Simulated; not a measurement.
# GaSb: band edges up the ladder, part 2 of 2

Aim: the band edges of GaSb at several levels of theory, all at one geometry, and what each level costs.

DFT PBEsol, scalar-relativistic, plane waves, PAW. The steps go on from the part before. Steps at another level of theory say so in their titles or inputs.

### 4 Levels with PBE0

File input.yaml:

```yaml
crystal:
  lattice:
    - [0.0, 3.0556142847, 3.0556142847]
    - [3.0556142847, 0.0, 3.0556142847]
    - [3.0556142847, 3.0556142847, 0.0]
  atoms:
    - { symbol: Ga, position: [0.0, 0.0, 0.0] }
    - { symbol: Sb, position: [0.25, 0.25, 0.25] }
basis:
  ecutwfc: 420
kpoints:
  mp_grid: { grid: [4, 4, 4] }
  band_path:
    path:
      - [0.0, 0.0, 0.0]
      - [-0.5, -0.5, 0.0]
      - [-0.375, -0.375, 0.25]
      - [-0.375, 0.0, 0.375]
      - [0.0, 0.0, 0.5]
      - [-0.5, -0.25, 0.25]
    npoints: 1
hamiltonian:
  xc: pbe0
scf:
  occupations: { method: gaussian, width: 0.1 }
  n_extra_bands: 4
output:
  eigenvalues: true
```

The run is started by

```
dft run input.yaml --threads 2 --pin off --max-ram 5120MiB --backend cpu --events-out ev --progress --plain --runs-dir out
```

Output:

```text
Warning: RAYON_NUM_THREADS=2 ignored (pool sized by the plan → 2); use --threads N
scf.n_extra_bands = 4 over 14 filled bands (N_el = 28.0): the run solves 18 bands
[... 4 set-up lines as earlier in the session ...]
Functional definition: PBE0
  parameter a = 0.25
  parameter kappa = 0.804
  parameter beta = 0.06672455060314922
  exchange = (1 - a)*pbe_x(kappa = kappa, mu = beta*pi^2/3) + a*exact_x
  correlation = pbe_c(beta = beta)
Crystal: 2 atoms, lattice volume = 57.059 Å³
Basis set: ecut = 420 eV, 1139 PW (Γ)
Bands: 18, of which v1, the nominal top of the filled ones, is band 14 counted from 1 (13 counted from 0)
[... 2 set-up lines as earlier in the session ...]
k-points: 8 of 64 (time reversal used)
[... 9 set-up lines as earlier in the session ...]
Functional: x = pbe(κ = 0.804, μ = 0.2195149727645171), c = pbe(β = 0.06672455060314922), warm-up for x = 0.75 pbe(κ = 0.804, μ = 0.2195149727645171) + 0.25 exact, c = pbe(β = 0.06672455060314922)
SCF iter   1: F=—  HF=-10267.622871 eV  |F-HF|=—  |Δ(HF+E_count)|=         —  Δρ=1.38e-3  dr2=5.77e-4  ethr=1.77e-3  ⟨swp⟩=6.1  Hψ=554  notcnv=0
preconditioner: auto → none  [insulator: Δε(μ)=0.353 eV  Ē_g=14.522 eV  σ=0.100 eV  W_gap=0.55  n_scr=14 (ndim 8)  ℏωp=20.9 eV  f_vac=0.091  D(μ)=0.53/eV (n_scr^D=0)]
SCF iter   2: F=—  HF=-10267.623607 eV  |F-HF|=—  |Δ(HF+E_count)|=   7.37e-4  Δρ=5.38e-4  dr2=9.36e-5  ethr=2.06e-6  ⟨swp⟩=4.0  Hψ=428  notcnv=0
SCF iter   3: F=—  HF=-10267.623681 eV  |F-HF|=—  |Δ(HF+E_count)|=   7.33e-5  Δρ=2.40e-4  dr2=2.01e-5  ethr=3.34e-7  ⟨swp⟩=3.5  Hψ=336  notcnv=0
iter 4 solved again at ethr=1.86e-9 eV; its pass at ethr=7.17e-8 eV (dr2=5.20e-7 eV) is discarded
SCF iter   4: F=—  HF=-10267.623673 eV  |F-HF|=—  |Δ(HF+E_count)|=   7.47e-6  Δρ=3.44e-5  dr2=5.36e-7  ethr=1.86e-9  ⟨swp⟩=2.6  Hψ=633  notcnv=0
SCF iter   5: F=—  HF=-10267.623674 eV  |F-HF|=—  |Δ(HF+E_count)|=   6.12e-7  Δρ=1.11e-5  dr2=5.88e-8  ethr=1.86e-9  ⟨swp⟩=3.0  Hψ=290  notcnv=0
SCF iter   6: F=—  HF=-10267.623674 eV  |F-HF|=—  |Δ(HF+E_count)|=   1.07e-7  Δρ=2.30e-6  dr2=2.47e-9  ethr=2.10e-10  ⟨swp⟩=3.4  Hψ=332  notcnv=0
SCF iter   7: F=-10267.623674 eV  HF=-10267.623674 eV  |F-HF|=2.18e-10  |Δ(HF+E_count)|=   1.32e-9  Δρ=6.20e-7  dr2=1.29e-10  ethr=8.82e-12  ⟨swp⟩=4.0  Hψ=396  notcnv=0
SCF 1 converged in 7 iterations: F = -10267.623674 eV  dr2 = 1.29e-10
Initial density: handed on by an earlier stage of this run
Initial wavefunctions: those handed on with the density
Functional: x = 0.75 pbe(κ = 0.804, μ = 0.2195149727645171) + 0.25 exact, c = pbe(β = 0.06672455060314922)
Frozen-core exchange: fock
iter 1 solved again at ethr=5.34e-5 eV; its pass at ethr=1.00e-1 eV (dr2=1.50e-2 eV) is discarded
SCF iter   1: F=—  HF=-10271.737224 eV  |F-HF|=—  |Δ(HF+E_count)|=         —  Δρ=1.11e-2  dr2=2.63e-2  ethr=5.34e-5  ⟨swp⟩=4.6  Hψ=806  notcnv=0
eigensolver tolerance schedule calibrated: the retry pair's looser diagonalisation under-reported the residual by θ = 0.38 (0.12/decade); ethr = c·dr2/N_el runs at the constant in force after the calibration composes with the one it found (an armed cap, an earlier calibration), c = 7.3e-2
preconditioner: auto → none  [insulator: Δε(μ)=1.015 eV  Ē_g=17.873 eV  σ=0.100 eV  W_gap=1.00  n_scr=14 (ndim 8)  ℏωp=20.9 eV  f_vac=0.093  D(μ)=0.00/eV (n_scr^D=0)]
SCF iter   2: F=—  HF=-10271.726183 eV  |F-HF|=—  |Δ(HF+E_count)|=   1.10e-2  Δρ=2.72e-3  dr2=3.84e-3  ethr=5.34e-5  ⟨swp⟩=4.0  Hψ=371  notcnv=0
SCF iter   3: F=—  HF=-10271.725835 eV  |F-HF|=—  |Δ(HF+E_count)|=   3.49e-4  Δρ=1.73e-3  dr2=2.43e-3  ethr=4.90e-6  ⟨swp⟩=4.0  Hψ=365  notcnv=0
SCF iter   4: F=—  HF=-10271.725852 eV  |F-HF|=—  |Δ(HF+E_count)|=   1.79e-5  Δρ=1.71e-4  dr2=1.91e-3  ethr=1.47e-6  ⟨swp⟩=3.0  Hψ=304  notcnv=0
SCF iter   5: F=—  HF=-10271.742347 eV  |F-HF|=—  |Δ(HF+E_count)|=   1.65e-2  Δρ=1.42e-3  dr2=5.10e-4  ethr=4.13e-8  ⟨swp⟩=5.0  Hψ=610  notcnv=0
SCF iter   6: F=—  HF=-10271.742181 eV  |F-HF|=—  |Δ(HF+E_count)|=   1.66e-4  Δρ=5.51e-5  dr2=5.45e-5  ethr=4.13e-8  ⟨swp⟩=4.0  Hψ=437  notcnv=0
SCF iter   7: F=-10271.742497 eV  HF=-10271.742505 eV  |F-HF|=7.49e-6  |Δ(HF+E_count)|=   3.24e-4  Δρ=2.16e-4  dr2=1.46e-5  ethr=3.09e-9  ⟨swp⟩=5.0  Hψ=530  notcnv=0
SCF 2 stopped early in 7 iterations: F = -10271.742497 eV  dr2 = 1.46e-5
hybrid outer 1: dexx = +1.893e-2 eV, tail = 9.41e-5 eV
Frozen-core exchange: fock
SCF iter   1: F=—  HF=-10271.742377 eV  |F-HF|=—  |Δ(HF+E_count)|=         —  Δρ=4.99e-5  dr2=5.55e-6  ethr=1.68e-6  ⟨swp⟩=3.0  Hψ=305  notcnv=0
preconditioner: auto → none  [insulator: Δε(μ)=1.546 eV  Ē_g=17.730 eV  σ=0.100 eV  W_gap=1.00  n_scr=14 (ndim 8)  ℏωp=20.9 eV  f_vac=0.090  D(μ)=0.00/eV (n_scr^D=0)]
SCF iter   2: F=—  HF=-10271.742379 eV  |F-HF|=—  |Δ(HF+E_count)|=   2.33e-6  Δρ=2.59e-5  dr2=4.22e-6  ethr=6.70e-9  ⟨swp⟩=4.0  Hψ=397  notcnv=0
iter 3 solved again at ethr=9.12e-11 eV; its pass at ethr=1.52e-9 eV (dr2=2.55e-8 eV) is discarded
SCF iter   3: F=—  HF=-10271.742379 eV  |F-HF|=—  |Δ(HF+E_count)|=   1.37e-7  Δρ=7.85e-6  dr2=3.83e-6  ethr=9.12e-11  ⟨swp⟩=2.5  Hψ=621  notcnv=0  defer=3
SCF iter   4: F=—  HF=-10271.742443 eV  |F-HF|=—  |Δ(HF+E_count)|=   6.37e-5  Δρ=1.48e-5  dr2=2.58e-7  ethr=9.12e-11  ⟨swp⟩=4.0  Hψ=501  notcnv=0
SCF iter   5: F=-10271.742442 eV  HF=-10271.742442 eV  |F-HF|=2.36e-8  |Δ(HF+E_count)|=   1.05e-7  Δρ=4.41e-6  dr2=5.41e-8  ethr=9.12e-11  ⟨swp⟩=4.0  Hψ=384  notcnv=0
SCF 3 converged in 5 iterations: F = -10271.742442 eV  dr2 = 5.41e-8
hybrid outer 2: dexx = +2.166e-6 eV, tail = 1.74e-7 eV, Δε = 3.64e-3 eV (about 2.60e-4 eV left of the loop's levels)
NSCF: frozen V_eff on 6 k-points
hybrid SCF converged: 2 outer / 12 inner (+7 warm-up), last move |dexx| = 2.17e-6 eV, tail = 1.74e-7 eV
Stability not checked: this state was not tested for a lower state beside it, because the functional holds exact exchange (a hybrid, or Hartree-Fock), whose exchange loop this test does not read (fock_operator; see scf.lower_state_search)
Free energy (F): -10271.742443 eV
Frozen-core exchange: fock
Harris-Foulkes:  -10271.742443 eV  (|F-HF|=2.36e-8)
Internal energy: -10271.742443 eV  (E = F + TS)
E sigma→0 (E₀):  -10271.742443 eV
Fermi energy:    7.866244 eV
--- Per-component energies (eV) ---
  E_band       = -332.920234
  E_kinetic    = 322.413182
  E_local      = -3914.434002  (includes V_loc(G=0)·N_el)
  E_nonlocal   = 789.665682
  E_hartree    = 1807.230718
  E_xc         = -159.211178
  E_vxc        = -118.628947  (∫ρ·V_xc dr)
  E_exx        = -100.306159  (= α·E_x^exact, valence–valence)
  E_paw        = -6520.518987  (= ΣΔE_a)
  E_vpaw       = -825.788219  (= ΣTr[D̂ρ^β])
  E_aug_tail   = -0.000104  (compensation charges beyond the density's cutoff)
  E_ewald      = -2496.682478
  E_core_change = 0.100882  (= ΣΔE_core)
  E_smearing   = -0.000000  (= −TS)
  E_closure    = -0.000000  (closes the sum)
  Σ components = -10271.742443   (vs F -10271.742443, Δ=0.00e0)
--- Band table (eV; the first three rows and the last of 8) ---
  k-point 0: bands = ["-23.9376", "-23.9376", "-23.9376", "-23.9135", "-23.9135", "-10.7366", "-10.7366", "-10.7366", "-10.6849", "-10.6849", "-5.6246", "7.0894", "7.0894", "7.0894", "8.6362", "11.2086", "11.2086", "11.2086"]
  k-point 1: bands = ["-23.9370", "-23.9361", "-23.9361", "-23.9130", "-23.9130", "-10.7461", "-10.7309", "-10.7309", "-10.6856", "-10.6856", "-4.9398", "2.7700", "6.3333", "6.3333", "9.2510", "12.1420", "12.1420", "13.8784"]
  k-point 2: bands = ["-23.9364", "-23.9347", "-23.9347", "-23.9124", "-23.9124", "-10.7557", "-10.7260", "-10.7260", "-10.6856", "-10.6856", "-3.7965", "0.0599", "5.8144", "5.8144", "8.8055", "12.2323", "12.2323", "15.0169"]
  k-point 7: bands = ["-23.9369", "-23.9348", "-23.9310", "-23.9137", "-23.9112", "-10.7660", "-10.7194", "-10.7150", "-10.6905", "-10.6861", "-2.8041", "-0.2564", "3.3987", "3.6592", "12.3373", "12.7497", "13.0637", "13.2501"]
```

It took 58 s on 2 threads of Intel Xeon at 2.50GHz (Skylake/Cascade Lake), shared host; peak memory 0.87 GiB.

Levels at named points, in eV from the top of the last band filled by count:

```csv
point,band 12,band 13,band 14,band 15,band 16,band 17
Γ,0.00,0.00,0.00,1.55,4.12,4.12
X,-7.51,-2.86,-2.86,2.12,2.44,10.66
U,-7.29,-4.00,-2.43,2.65,5.33,8.36
K,-7.29,-4.00,-2.43,2.65,5.33,8.36
L,-7.03,-1.27,-1.27,1.72,5.14,5.14
W,-7.35,-3.69,-3.43,5.25,5.66,5.97
```

### 5 The run at Hartree-Fock

Edit input.yaml of step 4 so:

```diff
@@ -22,3 +22,3 @@
 hamiltonian:
-  xc: pbe0
+  xc: hf
 scf:
```

The run is started by

```
dft run input.yaml --threads 2 --pin off --max-ram 5120MiB --backend cpu --events-out ev --progress --plain --runs-dir out
```

Output:

```text
Warning: RAYON_NUM_THREADS=2 ignored (pool sized by the plan → 2); use --threads N
scf.n_extra_bands = 4 over 14 filled bands (N_el = 28.0): the run solves 18 bands
[... 4 set-up lines as earlier in the session ...]
Functional definition: HF
  exchange = exact_x
  correlation = 0
Crystal: 2 atoms, lattice volume = 57.059 Å³
Basis set: ecut = 420 eV, 1139 PW (Γ)
Bands: 18, of which v1, the nominal top of the filled ones, is band 14 counted from 1 (13 counted from 0)
[... 2 set-up lines as earlier in the session ...]
k-points: 8 of 64 (time reversal used)
[... 9 set-up lines as earlier in the session ...]
Functional: x = pbe(κ = 0.804, μ = 0.2195149727645171), c = none, warm-up for x = 0 pbe(κ = 0.804, μ = 0.2195149727645171) + 1 exact, c = none
SCF iter   1: F=—  HF=-10151.780036 eV  |F-HF|=—  |Δ(HF+E_count)|=         —  Δρ=5.97e-3  dr2=9.46e-3  ethr=1.77e-3  ⟨swp⟩=6.1  Hψ=598  notcnv=0
preconditioner: auto → none  [insulator: Δε(μ)=0.415 eV  Ē_g=14.390 eV  σ=0.100 eV  W_gap=0.72  n_scr=14 (ndim 8)  ℏωp=20.9 eV  f_vac=0.091  D(μ)=0.56/eV (n_scr^D=0)]
SCF iter   2: F=—  HF=-10151.773856 eV  |F-HF|=—  |Δ(HF+E_count)|=   6.18e-3  Δρ=1.42e-3  dr2=1.33e-3  ethr=3.38e-5  ⟨swp⟩=4.0  Hψ=416  notcnv=0
SCF iter   3: F=—  HF=-10151.773391 eV  |F-HF|=—  |Δ(HF+E_count)|=   4.65e-4  Δρ=7.56e-4  dr2=2.38e-4  ethr=4.76e-6  ⟨swp⟩=4.0  Hψ=367  notcnv=0
SCF iter   4: F=—  HF=-10151.773383 eV  |F-HF|=—  |Δ(HF+E_count)|=   7.95e-6  Δρ=3.99e-4  dr2=5.11e-5  ethr=8.51e-7  ⟨swp⟩=3.1  Hψ=290  notcnv=0
iter 5 solved again at ethr=9.22e-9 eV; its pass at ethr=1.82e-7 eV (dr2=2.58e-6 eV) is discarded
SCF iter   5: F=—  HF=-10151.773384 eV  |F-HF|=—  |Δ(HF+E_count)|=   4.80e-7  Δρ=7.79e-5  dr2=2.55e-6  ethr=9.22e-9  ⟨swp⟩=4.0  Hψ=632  notcnv=0
SCF iter   6: F=—  HF=-10151.773385 eV  |F-HF|=—  |Δ(HF+E_count)|=   1.84e-6  Δρ=2.29e-5  dr2=1.55e-7  ethr=9.11e-9  ⟨swp⟩=3.0  Hψ=290  notcnv=0
SCF iter   7: F=—  HF=-10151.773386 eV  |F-HF|=—  |Δ(HF+E_count)|=   1.99e-7  Δρ=5.86e-6  dr2=1.01e-8  ethr=5.54e-10  ⟨swp⟩=3.0  Hψ=331  notcnv=0
SCF iter   8: F=—  HF=-10151.773386 eV  |F-HF|=—  |Δ(HF+E_count)|=   3.31e-9  Δρ=3.10e-6  dr2=2.77e-9  ethr=3.62e-11  ⟨swp⟩=3.0  Hψ=312  notcnv=0
SCF iter   9: F=-10151.773386 eV  HF=-10151.773386 eV  |F-HF|=3.64e-11  |Δ(HF+E_count)|=  4.62e-10  Δρ=2.27e-7  dr2=2.24e-11  ethr=9.88e-12  ⟨swp⟩=3.2  Hψ=332  notcnv=0
SCF 1 converged in 9 iterations: F = -10151.773386 eV  dr2 = 2.24e-11
[... 2 set-up lines as earlier in the session ...]
Functional: x = 0 pbe(κ = 0.804, μ = 0.2195149727645171) + 1 exact, c = none
Frozen-core exchange: fock
iter 1 solved again at ethr=3.32e-4 eV; its pass at ethr=1.00e-1 eV (dr2=9.29e-2 eV) is discarded
SCF iter   1: F=—  HF=-10168.721109 eV  |F-HF|=—  |Δ(HF+E_count)|=         —  Δρ=2.88e-2  dr2=3.06e-1  ethr=3.32e-4  ⟨swp⟩=4.2  Hψ=848  notcnv=0
eigensolver tolerance schedule calibrated: the retry pair's looser diagonalisation under-reported the residual by θ = 0.43 (0.17/decade); ethr = c·dr2/N_el runs at the constant in force after the calibration composes with the one it found (an armed cap, an earlier calibration), c = 3.3e-2
preconditioner: auto → none  [insulator: Δε(μ)=2.781 eV  Ē_g=14.174 eV  σ=0.100 eV  W_gap=1.00  n_scr=14 (ndim 8)  ℏωp=12.0 eV  f_vac=0.101  D(μ)=0.00/eV (n_scr^D=0)]
SCF iter   2: F=—  HF=-10168.605398 eV  |F-HF|=—  |Δ(HF+E_count)|=   1.16e-1  Δρ=8.48e-3  dr2=1.42e-1  ethr=1.94e-4  ⟨swp⟩=4.0  Hψ=378  notcnv=0
SCF iter   3: F=—  HF=-10168.603046 eV  |F-HF|=—  |Δ(HF+E_count)|=   2.35e-3  Δρ=3.05e-3  dr2=1.65e-3  ethr=1.58e-5  ⟨swp⟩=3.0  Hψ=289  notcnv=0
SCF iter   4: F=—  HF=-10168.602911 eV  |F-HF|=—  |Δ(HF+E_count)|=   1.35e-4  Δρ=1.91e-4  dr2=1.58e-5  ethr=1.97e-6  ⟨swp⟩=3.0  Hψ=328  notcnv=0
SCF iter   5: F=—  HF=-10168.602906 eV  |F-HF|=—  |Δ(HF+E_count)|=   4.78e-6  Δρ=4.73e-5  dr2=6.82e-7  ethr=1.88e-8  ⟨swp⟩=4.0  Hψ=441  notcnv=0
SCF iter   6: F=-10168.602906 eV  HF=-10168.602906 eV  |F-HF|=1.55e-8  |Δ(HF+E_count)|=   4.92e-7  Δρ=5.98e-6  dr2=1.13e-8  ethr=8.13e-10  ⟨swp⟩=4.0  Hψ=385  notcnv=0
SCF 2 converged in 6 iterations: F = -10168.602906 eV  dr2 = 1.13e-8
hybrid outer 1: dexx = +3.284e-1 eV, tail = 6.63e-1 eV
Frozen-core exchange: fock
SCF iter   1: F=—  HF=-10169.032692 eV  |F-HF|=—  |Δ(HF+E_count)|=         —  Δρ=6.91e-3  dr2=3.11e-2  ethr=1.18e-2  ⟨swp⟩=2.1  Hψ=290  notcnv=0
preconditioner: auto → none  [insulator: Δε(μ)=5.865 eV  Ē_g=16.214 eV  σ=0.100 eV  W_gap=1.00  n_scr=14 (ndim 8)  ℏωp=13.5 eV  f_vac=0.095  D(μ)=0.00/eV (n_scr^D=0)]
SCF iter   2: F=—  HF=-10169.036571 eV  |F-HF|=—  |Δ(HF+E_count)|=   3.88e-3  Δρ=2.85e-3  dr2=2.28e-2  ethr=3.67e-5  ⟨swp⟩=4.0  Hψ=473  notcnv=0
SCF iter   3: F=-10169.091830 eV  HF=-10169.096135 eV  |F-HF|=4.31e-3  |Δ(HF+E_count)|=   5.96e-2  Δρ=4.55e-3  dr2=9.50e-3  ethr=5.75e-6  ⟨swp⟩=4.1  Hψ=502  notcnv=0
SCF 3 stopped early in 3 iterations: F = -10169.091830 eV  dr2 = 9.50e-3
hybrid outer 2: dexx = +8.806e-2 eV, tail = 8.93e-2 eV, Δε = 9.85e-1 eV (about 2.27e-1 eV left of the loop's levels)
Frozen-core exchange: fock
SCF iter   1: F=—  HF=-10169.104068 eV  |F-HF|=—  |Δ(HF+E_count)|=         —  Δρ=1.96e-3  dr2=2.03e-3  ethr=4.13e-4  ⟨swp⟩=2.6  Hψ=296  notcnv=0
preconditioner: auto → none  [insulator: Δε(μ)=6.220 eV  Ē_g=16.294 eV  σ=0.100 eV  W_gap=1.00  n_scr=14 (ndim 8)  ℏωp=13.5 eV  f_vac=0.094  D(μ)=0.00/eV (n_scr^D=0)]
iter 2 solved again at ethr=2.22e-7 eV; its pass at ethr=4.74e-6 eV (dr2=6.21e-5 eV) is discarded
SCF iter   2: F=—  HF=-10169.103222 eV  |F-HF|=—  |Δ(HF+E_count)|=   8.46e-4  Δρ=3.47e-4  dr2=6.23e-4  ethr=2.22e-7  ⟨swp⟩=3.8  Hψ=612  notcnv=0
SCF iter   3: F=—  HF=-10169.104799 eV  |F-HF|=—  |Δ(HF+E_count)|=   1.58e-3  Δρ=3.45e-4  dr2=1.58e-4  ethr=2.17e-7  ⟨swp⟩=4.2  Hψ=412  notcnv=0
SCF iter   4: F=—  HF=-10169.104745 eV  |F-HF|=—  |Δ(HF+E_count)|=   5.31e-5  Δρ=9.00e-5  dr2=8.24e-5  ethr=2.17e-7  ⟨swp⟩=3.1  Hψ=330  notcnv=0
SCF iter   5: F=—  HF=-10169.104969 eV  |F-HF|=—  |Δ(HF+E_count)|=   2.24e-4  Δρ=1.28e-4  dr2=2.16e-5  ethr=1.02e-8  ⟨swp⟩=4.9  Hψ=521  notcnv=0
SCF iter   6: F=—  HF=-10169.104965 eV  |F-HF|=—  |Δ(HF+E_count)|=   4.45e-6  Δρ=2.52e-5  dr2=1.43e-5  ethr=1.02e-8  ⟨swp⟩=3.5  Hψ=332  notcnv=0
Mixer restart at iter 6: flushing history
SCF iter   7: F=-10169.105005 eV  HF=-10169.105006 eV  |F-HF|=9.32e-7  |Δ(HF+E_count)|=   4.13e-5  Δρ=5.95e-5  dr2=4.25e-6  ethr=4.20e-10  ⟨swp⟩=5.0  Hψ=561  notcnv=0
SCF 4 stopped early in 7 iterations: F = -10169.105005 eV  dr2 = 4.25e-6
hybrid outer 3: dexx = +2.850e-3 eV, tail = 5.55e-5 eV, Δε = 7.33e-2 eV (about 7.61e-3 eV left of the loop's levels)
Frozen-core exchange: fock
SCF iter   1: F=—  HF=-10169.105093 eV  |F-HF|=—  |Δ(HF+E_count)|=         —  Δρ=7.06e-5  dr2=3.19e-6  ethr=9.91e-7  ⟨swp⟩=3.9  Hψ=331  notcnv=0
preconditioner: auto → none  [insulator: Δε(μ)=6.269 eV  Ē_g=16.302 eV  σ=0.100 eV  W_gap=1.00  n_scr=14 (ndim 8)  ℏωp=13.5 eV  f_vac=0.096  D(μ)=0.00/eV (n_scr^D=0)]
SCF iter   2: F=—  HF=-10169.105097 eV  |F-HF|=—  |Δ(HF+E_count)|=   4.58e-6  Δρ=5.22e-5  dr2=1.48e-6  ethr=5.77e-9  ⟨swp⟩=4.0  Hψ=333  notcnv=0
iter 3 solved again at ethr=1.16e-10 eV; its pass at ethr=3.75e-9 eV (dr2=3.25e-8 eV) is discarded
SCF iter   3: F=—  HF=-10169.105097 eV  |F-HF|=—  |Δ(HF+E_count)|=   3.16e-8  Δρ=8.20e-6  dr2=1.56e-7  ethr=1.16e-10  ⟨swp⟩=4.1  Hψ=717  notcnv=0
SCF iter   4: F=-10169.105098 eV  HF=-10169.105098 eV  |F-HF|=6.25e-9  |Δ(HF+E_count)|=   2.22e-7  Δρ=3.09e-6  dr2=1.35e-8  ethr=1.16e-10  ⟨swp⟩=4.5  Hψ=392  notcnv=0
SCF 5 converged in 4 iterations: F = -10169.105098 eV  dr2 = 1.35e-8
hybrid outer 4: dexx = +1.153e-5 eV, tail = 6.24e-7 eV, Δε = 4.06e-3 eV (about 7.33e-4 eV left of the loop's levels)
NSCF: frozen V_eff on 6 k-points
hybrid SCF converged: 4 outer / 20 inner (+9 warm-up), last move |dexx| = 1.15e-5 eV, tail = 6.24e-7 eV
Stability not checked: this state was not tested for a lower state beside it, because the functional holds exact exchange (a hybrid, or Hartree-Fock), whose exchange loop this test does not read (fock_operator; see scf.lower_state_search)
Free energy (F): -10169.105099 eV
Frozen-core exchange: fock
Harris-Foulkes:  -10169.105099 eV  (|F-HF|=6.25e-9)
Internal energy: -10169.105099 eV  (E = F + TS)
E sigma→0 (E₀):  -10169.105099 eV
Fermi energy:    9.264384 eV
--- Per-component energies (eV) ---
  E_band       = -515.032678
  E_kinetic    = 321.109190
  E_local      = -3908.200129  (includes V_loc(G=0)·N_el)
  E_nonlocal   = 779.163165
  E_hartree    = 1819.861771
  E_xc         = 0.000000
  E_vxc        = 0.000000  (∫ρ·V_xc dr)
  E_exx        = -403.949170  (= α·E_x^exact, valence–valence)
  E_paw        = -6280.929472  (= ΣΔE_a)
  E_vpaw       = -538.932954  (= ΣTr[D̂ρ^β])
  E_aug_tail   = -0.000117  (compensation charges beyond the density's cutoff)
  E_ewald      = -2496.682478
  E_core_change = 0.522141  (= ΣΔE_core)
  E_smearing   = -0.000000  (= −TS)
  E_closure    = -0.000000  (closes the sum)
  Σ components = -10169.105099   (vs F -10169.105099, Δ=1.82e-12)
--- Band table (eV; the first three rows and the last of 8) ---
  k-point 0: bands = ["-31.3033", "-31.3033", "-31.3033", "-31.2651", "-31.2651", "-19.8658", "-19.8658", "-19.8658", "-19.7963", "-19.7963", "-9.8912", "6.1285", "6.1285", "6.1285", "12.9134", "14.7502", "14.7502", "14.7502"]
  k-point 1: bands = ["-31.3021", "-31.3016", "-31.3016", "-31.2643", "-31.2643", "-19.8695", "-19.8608", "-19.8608", "-19.7973", "-19.7973", "-9.0057", "1.1605", "5.2665", "5.2665", "12.9665", "15.8290", "15.8290", "18.0465"]
  k-point 2: bands = ["-31.3010", "-31.2999", "-31.2999", "-31.2633", "-31.2633", "-19.8735", "-19.8560", "-19.8560", "-19.7981", "-19.7981", "-7.5052", "-2.4912", "4.6010", "4.6010", "12.4005", "15.8498", "15.8498", "18.8761"]
  k-point 7: bands = ["-31.3025", "-31.2994", "-31.2953", "-31.2644", "-31.2619", "-19.8826", "-19.8499", "-19.8469", "-19.8013", "-19.7985", "-6.1941", "-2.8189", "1.6975", "2.0678", "16.1632", "16.4242", "16.8750", "17.2112"]
```

Run time: 62 s. Hardware: 2 threads of Intel Xeon at 2.50GHz (Skylake/Cascade Lake), shared host; peak memory 0.88 GiB.

Levels at named points, in eV from the top of the last band filled by count:

```csv
point,band 12,band 13,band 14,band 15,band 16,band 17
Γ,0.00,0.00,0.00,6.78,8.62,8.62
X,-9.19,-3.48,-3.48,6.29,6.56,16.72
U,-8.87,-4.83,-2.94,6.90,10.01,13.90
K,-8.87,-4.83,-2.94,6.90,10.01,13.90
L,-8.62,-1.53,-1.53,6.27,9.72,9.72
W,-8.95,-4.43,-4.06,10.03,10.30,10.75
```

### 6 All levels side by side

```csv
level,k mesh,gap (eV),least direct gap (eV),top at,bottom at,CPU time (s)
"PBEsol, 250 eV and coarse mesh",4×4×4,0.00,0.00,Γ,Γ,2.6
LDA,12×12×12,0.00,0.00,Γ,Γ,15
PBE0,4×4×4,1.55,1.55,Γ,Γ,110
Hartree-Fock,4×4×4,6.27,6.78,Γ,L,110
```

Gaps are by band count over the mesh and the named points; a gap of 0 means that the bands overlap or touch.

### 7 Outcome

What follows sums up all 2 parts.

```
         quantity              value
         gap, LDA            0.00 eV
        gap, PBE0    1.55 eV, direct
gap, Hartree-Fock  6.27 eV, indirect
```

The gap runs from 0.00 eV (LDA) to 6.27 eV (Hartree-Fock). Hartree-Fock took about 7.8 times the CPU time of LDA, on unlike meshes where the table says so. Hartree-Fock has no screening, so it overshoots gaps by far. The cheap run is there to show what low settings cost; its numbers aren't properties. Against the measured gap of GaSb, 0.811 eV (direct; 4.2 K; a printed reference work, data compilation), the calculated 1.55 eV is off by +0.74 eV. That is PBE0, the nearest rung, at the geometry relaxed with PBEsol, without temperature or excitons. Spin-orbit coupling is left out, which matters for the bands of Sb. In some runs cutoff or mesh lie under the advised values, so their numbers carry a basis error.
